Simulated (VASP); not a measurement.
**GaN: NMR shieldings**

Wanted: the shieldings and field gradients at the nuclei of GaN. The cell is of the zinc-blende type, one of the forms listed for this formula, which need not be the common one. The start is a computed cell from the Materials Project.

Main program and level: VASP 6.6.1; PBE; plane waves and PAW (Ga_d, N), in the first sound run; inputs show where later runs differ.

### Step 1. The starting structure

Symmetry: F-43m, No. 216, cubic system. Conventional cell: a = 4.507 Å, b = 4.507 Å, c = 4.507 Å, α = 90.00°, β = 90.00°, γ = 90.00°. Nearest to Ga lie 4 N at 1.95 Å. N has 4 Ga at 1.95 Å nearest. Farther neighbours and most contacts between anions are not listed.

### Step 2. Ground state

A ground-state run shows first whether the cell has a gap, which the next steps need; its size sets how fine their mesh has to be.

Input file INCAR:

```
SYSTEM = GaN
PREC = Accurate
ENCUT = 520
EDIFF = 1E-07
NELM = 100
ISMEAR = 0
SIGMA = 0.01
LREAL = .FALSE.
ALGO = Normal
GGA = PE
NBANDS = 15
LORBIT = 11
LWAVE = .FALSE.
LCHARG = .FALSE.
KPAR = 2
```

Input file POSCAR:

```
GaN
1.0
    0.0000000000      2.2535006075      2.2535006075
    2.2535006075      0.0000000000      2.2535006075
    2.2535006075      2.2535006075      0.0000000000
Ga N
1 1
Direct
    0.0000000000      0.0000000000      0.0000000000
    0.2500000000      0.2500000000      0.2500000000
```

Input file KPOINTS:

```
Automatic mesh
0
Gamma
9 9 9
0 0 0
```

Potentials, in the order of the species: Ga_d and N (PBE family, release 64).

Started as:

```console
$ mpirun -np 2 vasp_std
```

What it wrote:

```text
[banner, memory and clock lines left out]
running    2 mpi-ranks, on    1 nodes
 distrk:  each k-point on    1 cores,    2 groups
 distr:  one band on    1 cores,    1 groups

 POSCAR found type information on POSCAR GaN
 POSCAR found :  2 types and       2 ions
 LDA part: xc-table for (Slater+PW92), standard interpolation
 POSCAR, INCAR and KPOINTS ok, starting setup
 FFT: planning ... GRIDC
 FFT: planning ... GRID_SOFT
 FFT: planning ... GRID
 WAVECAR not read
 entering main loop
       N       E                     dE             d eps       ncg     rms          rms(c)
DAV:   1     0.831945347312E+02    0.83195E+02   -0.92919E+03  1162   0.212E+03
DAV:   2    -0.814802461249E+01   -0.91343E+02   -0.85509E+02  1148   0.339E+02
DAV:   3    -0.140679763171E+02   -0.59200E+01   -0.58929E+01  1225   0.746E+01
DAV:   4    -0.141427698450E+02   -0.74794E-01   -0.74784E-01  1288   0.898E+00
DAV:   5    -0.141437705819E+02   -0.10007E-02   -0.10007E-02  1239   0.953E-01    0.772E+00
DAV:   6    -0.121377719297E+02    0.20060E+01   -0.51660E+00  1575   0.423E+01    0.268E+00
DAV:   7    -0.121473630312E+02   -0.95911E-02   -0.32292E-01  1127   0.697E+00    0.177E+00
DAV:   8    -0.121435131829E+02    0.38498E-02   -0.59114E-02  1155   0.349E+00    0.795E-01
DAV:   9    -0.121391704487E+02    0.43427E-02   -0.15776E-02  1608   0.296E+00    0.198E-01
DAV:  10    -0.121395078353E+02   -0.33739E-03   -0.16061E-03  1244   0.597E-01    0.993E-02
DAV:  11    -0.121394216431E+02    0.86192E-04   -0.28455E-04  1539   0.272E-01    0.775E-03
DAV:  12    -0.121394274078E+02   -0.57647E-05   -0.28701E-05  1204   0.574E-02    0.915E-03
DAV:  13    -0.121394272140E+02    0.19387E-06   -0.94788E-07  1408   0.110E-02    0.243E-03
DAV:  14    -0.121394271526E+02    0.61350E-07   -0.40497E-08   847   0.229E-03
   1 F= -.12139427E+02 E0= -.12139427E+02  d E =-.180359E-14
```

Wall time 6.6 s (2 MPI ranks of AMD EPYC 7R43, shared host); peak memory 0.21 GiB.

The logs omit lines about the potential files and the build; timing stands in the text.

OUTCAR, selected parts (step 2):

```text
ion  position               nearest neighbor table
   1  0.000  0.000  0.000-   2 1.95   2 1.95   2 1.95   2 1.95
   2  0.250  0.250  0.250-   1 1.95   1 1.95   1 1.95   1 1.95

  LATTYP: Found a face centered cubic cell.
 ALAT       =     4.5070012150

 Subroutine GETGRP returns: Found 24 space group operations
 (whereof 24 operations were pure point group operations)

The static configuration has the point symmetry T_d .

 Found     35 irreducible k-points:

   k-points           NKPTS =     35   k-points in BZ     NKDIM =     35   number of bands    NBANDS=     15

   dimension x,y,z NGX =    24 NGY =   24 NGZ =   24
   dimension x,y,z NGXF=    48 NGYF=   48 NGZF=   48

   ENCUT  =  520.0 eV  38.22 Ry    6.18 a.u.   5.93  5.93  5.93*2*pi/ulx,y,z

   NELECT =      18.0000    total number of electrons

 k-points in reciprocal lattice and weights: Automatic mesh
   0.00000000  0.00000000  0.00000000       0.001
   0.11111111  0.00000000  0.00000000       0.011
   0.22222222  0.00000000  0.00000000       0.011
   0.33333333  0.00000000  0.00000000       0.011
   0.44444444  0.00000000  0.00000000       0.011
   0.11111111  0.11111111  0.00000000       0.008
   0.22222222  0.11111111  0.00000000       0.033
   0.33333333  0.11111111  0.00000000       0.033
   0.44444444  0.11111111  0.00000000       0.033
[...]
-0.33333333  0.44444444  0.11111111       0.033
  -0.33333333  0.44444444  0.22222222       0.033

 average (electrostatic) potential at core
       1 -63.5201       2 -62.0801

 E-fermi :   5.3285

 k-point     1 :       0.0000    0.0000    0.0000
  band No.  band energies     occupation
    ...
      5      -7.8435      2.00000
      6      -7.8435      2.00000
      7       5.2802      2.00000
      8       5.2802      2.00000
      9       5.2802      2.00000
     10       7.0033      0.00000
     11      15.5763      0.00000
     12      15.5764      0.00000
     13      15.5764      0.00000
     14      22.8852      0.00000
    ...

 k-point     2 :       0.1111    0.0000    0.0000
  band No.  band energies     occupation
    ...
      5      -7.8449      2.00000
      6      -7.8449      2.00000
      7       3.9939      2.00000
      8       5.1503      2.00000
      9       5.1503      2.00000
     10       7.9915      0.00000
     11      14.9888      0.00000
     12      15.7721      0.00000
     13      15.7721      0.00000
     14      22.6949      0.00000
    ...

 k-point     3 :       0.2222    0.0000    0.0000
  band No.  band energies     occupation
    ...
      5      -7.8418      2.00000
      6      -7.8418      2.00000
      7       1.9506      2.00000
      8       4.8444      2.00000
      9       4.8444      2.00000
     10       9.1327      0.00000
     11      14.1793      0.00000
     12      16.0296      0.00000
     13      16.0296      0.00000
     14      21.5195      0.00000
    ...

  Total        0.7176020      0.7176020      0.7176020     -0.0000000     -0.0000000     -0.0000000
  in kB       50.2332412     50.2332412     50.2332412     -0.0000000     -0.0000000     -0.0000000
  external PRESSURE =      50.2332412 kB  Pullay stress =       0.0000000 kB

  energy-cutoff  :      520.00
  volume of cell :       22.89
      direct lattice vectors                 reciprocal lattice vectors
     0.000000000  2.253500607  2.253500607    -0.221877020  0.221877020  0.221877020
     2.253500607  0.000000000  2.253500607     0.221877020 -0.221877020  0.221877020
     2.253500607  2.253500607  0.000000000     0.221877020  0.221877020 -0.221877020

 POSITION                                       TOTAL-FORCE (eV/Angst)
 -----------------------------------------------------------------------------------
      0.00000      0.00000      0.00000        -0.000000     -0.000000     -0.000000
      1.12675      1.12675      1.12675         0.000000      0.000000      0.000000
 -----------------------------------------------------------------------------------
    total drift:                                0.000002      0.000002      0.000002

  FREE ENERGIE OF THE ION-ELECTRON SYSTEM (eV)
  ---------------------------------------------------
  free  energy   TOTEN  =       -12.1394271526 eV

  energy  without entropy=      -12.1394271526  energy(sigma->0) =      -12.13942715

 total charge
# of ion       s       p       d       tot
------------------------------------------
    1        0.790   0.899  10.178  11.867
    2        1.225   2.518   0.000   3.743
--------------------------------------------------
tot          2.015   3.417  10.178  15.610

[... 3 further parts left out ...]
```

The gap is read on the k-mesh alone, so it is an upper bound where the band edges lie off the mesh.

This step gave:

* free energy (TOTEN): -12.14 eV
* Fermi energy: 5.329 eV
* pressure: 5.023 GPa
* gap on the k-mesh: 1.723 eV
* least direct gap on the k-mesh: 1.723 eV

The cell has a gap of 1.72 eV on this mesh and a pressure of +5.0 GPa, which holds the misfit of the given cell and coordinates with this functional, and any error of cutoff, mesh and data sets. Spin-orbit coupling is left out, which can shift or reorder these edges.

(Continued in part 2 of 5.)

[Lines on the potential files, build, host, timing and source positions are cut from VASP's logs without a mark.]

[Logs are printed without paths, hosts, clocks, repeated set-up lines and the standing remarks that a program may print on its own settings, such as how far it seeks lower states.]

[Hosts, paths, dates, database ids (printed as entryN), source tags and the programs' standing remarks are cut or masked in the printed files.]
